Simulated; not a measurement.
# Settings compared: LaSb

Launch command:

```bash
dft run input.yaml --threads 1 --pin off --max-ram 2560MiB --backend cpu --events-out ev --progress --plain --runs-dir out
```

The input file (plane waves):

```yaml
crystal:
  lattice:
    - [0.0, 3.161051, 3.161051]
    - [3.161051, 0.0, 3.161051]
    - [3.161051, 3.161051, 0.0]
  atoms:
    - { symbol: La, position: [0.0, 0.0, 0.0] }
    - { symbol: Sb, position: [0.5, 0.5, 0.5] }
  symmetry: { tolerance: 0.0003 }
kpoints:
  mp_grid: { grid: [5, 5, 5], shift: [0, 0, 0] }
magnetization:
  spin_polarized: false
scf:
  occupations: { method: fermi_dirac }
hamiltonian:
  pseudopotentials: { kind: paw }
  xc: r2scan
basis:
  ecutwfc: 500
output:
  forces: true
  stress: true
  eigenvalues: true
```

Origin of the cell: a known structure type with other elements, at an estimated volume, so it need not be a known compound.

The smearing width isn't typed, so it takes its default of 0.1 eV.

Output of this run (shortened):

```
Pseudopotentials: kind: paw
Pseudopotential: La, paw, valence charge 11, recommended cutoff 500 eV (meta_gga), La.paw
Pseudopotential: Sb, paw, valence charge 15, recommended cutoff 500 eV (meta_gga), Sb.paw
Functional definition: r2SCAN
  exchange = r2scan_x(k0 = k0, k1 = k1, a1 = a1)
  correlation = r2scan_c
Crystal: 2 atoms, lattice volume = 63.172 Å³
Basis set: ecut = 500 eV, 1639 PW (Γ), exchange–correlation on 144×144×144 points (64 copies of the dense FFT grid, shifted against one another)
Bands: 17, of which v1, the nominal top of the filled ones, is band 13 counted from 1 (12 counted from 0)
Symmetry: 48 space group operations
Space group: Fm-3m (ITA 225), of the structure as read, at distance tolerance 1.2e-3 Å
[… 7 lines left out …]
Initial density: superposition of atomic densities (neutral atoms: chi_scale 0, normalization atom), corrected by the library's trained network
Functional: x = r2scan, c = r2scan; τ floored in thin density (d = 2e-4 eV/Å³)
SCF iter   1: F=—  HF=-12766.653754 eV  Δρ=8.33e-3  dr2=7.82e-2  dr2_τ=6.04e-3
SCF iter   2: F=—  HF=-12766.693103 eV  Δρ=2.35e-3  dr2=3.87e-3  dr2_τ=1.04e-3
SCF iter   3: F=—  HF=-12766.692679 eV  Δρ=1.42e-3  dr2=6.55e-4  dr2_τ=3.07e-5
SCF iter   4: F=—  HF=-12766.693097 eV  Δρ=3.05e-4  dr2=5.25e-5  dr2_τ=1.59e-6
SCF iter   5: F=—  HF=-12766.693092 eV  Δρ=4.63e-5  dr2=2.29e-6  dr2_τ=3.78e-8
SCF iter   6: F=—  HF=-12766.693092 eV  Δρ=1.59e-5  dr2=2.70e-7  dr2_τ=4.16e-9
SCF iter   7: F=-12766.693092 eV  HF=-12766.693092 eV  Δρ=7.26e-6  dr2=5.85e-8  dr2_τ=3.11e-10
SCF 1 converged in 7 iterations: F = -12766.693092 eV  dr2 = 5.85e-8
SCF converged after 7 iterations
Free energy (F): -12766.693092 eV
Harris-Foulkes:  -12766.693092 eV  (|F-HF|=2.19e-8)
Internal energy: -12766.676924 eV  (E = F + TS)
E sigma→0 (E₀):  -12766.685008 eV
Entropy (-TS):   -0.016168 eV (-8.084 meV/atom)
Fermi energy:    10.609424 eV
--- Per-component energies (eV) ---
  E_band       = -200.820946
  E_kinetic    = 402.390837
  E_local      = -1979.894466  (includes V_loc(G=0)·N_el)
  E_nonlocal   = 458.270043
  E_hartree    = 870.856953
  E_xc         = -261.540296
  E_vxc        = -265.578079  (∫ρ·V_xc dr)
  E_paw        = -10041.193648  (= ΣΔE_a)
  E_vpaw       = -572.654806  (= ΣTr[D̂ρ^β])
  E_aug_tail   = -0.000001  (compensation charges beyond the density's cutoff)
  E_vtau       = 14.936593  (kinetic-family band-sum trace: ∫τ·v_τ [+ j·A + Jᵃ·Aᵃ] dr)
  E_ewald      = -2216.140896
  E_core_change = 0.574549  (= ΣΔE_core)
  E_smearing   = -0.016168  (= −TS)
  Σ components = -12766.693092   (vs F -12766.693092, Δ=0.00e0)
--- Forces (eV/Å), atoms counted from 1 ---
  atom   1  La    -0.000000     0.000000    -0.000000
  atom   2  Sb     0.000000    -0.000000    -0.000000
  max |Σ_I F_I| component: 0.0 eV/Å
--- Stress (GPa, compression-positive) ---
        7.750690       0.000000       0.000000
        0.000000       7.750690       0.000000
        0.000000      -0.000000       7.750690
  P = ⅓ Tr σ = 7.7507 GPa (77.507 kbar)
```

The same input was run again with these changes:

1. `scf.lower_state_search` default → standard; `basis.ecutwfc` 500 → "500 eV"
2. `scf.eigensolver.kind` default → davidson; `basis.precision` default → f64
3. `basis.ecutrho_ratio` default → 6
4. `hamiltonian.xc` r2scan → revpbe; `kpoints.mp_grid.grid` [5, 5, 5] → [4, 4, 4]

| run | end | SCF iterations | P (GPa) | max force component (eV/Å) | moment (μB) | ΔE(σ→0) (meV/atom) |
| --- | --- | --- | --- | --- | --- | --- |
| base | converged | 7 | 7.75 | 0.000 | – | 0 |
| 1 | converged | 7 | 7.75 | 0.000 | – | 0.00 |
| 2 | converged | 7 | 7.75 | 0.000 | – | 0.00 |
| 3 | converged | 7 | 7.75 | 0.000 | – | 0.00 |
| 4 | converged | 6 | 8.21 | 0.000 | – | – |

Energies are compared only where functional, datasets, charge and starting cell are the same.

Not properties of the system: run 4 (too coarse or loose: `kpoints.mp_grid.grid` = [4, 4, 4]).

Caveats of the base run: no spin-orbit coupling, though heavy elements are present; the k mesh is coarse if the cell is a metal.

Run 4: forces of this functional can be a tenth off on datasets made under PBE.

The base run ran for 4.1 s of wall time on 1 CPU thread(s) of a shared host, from the program's own first density.
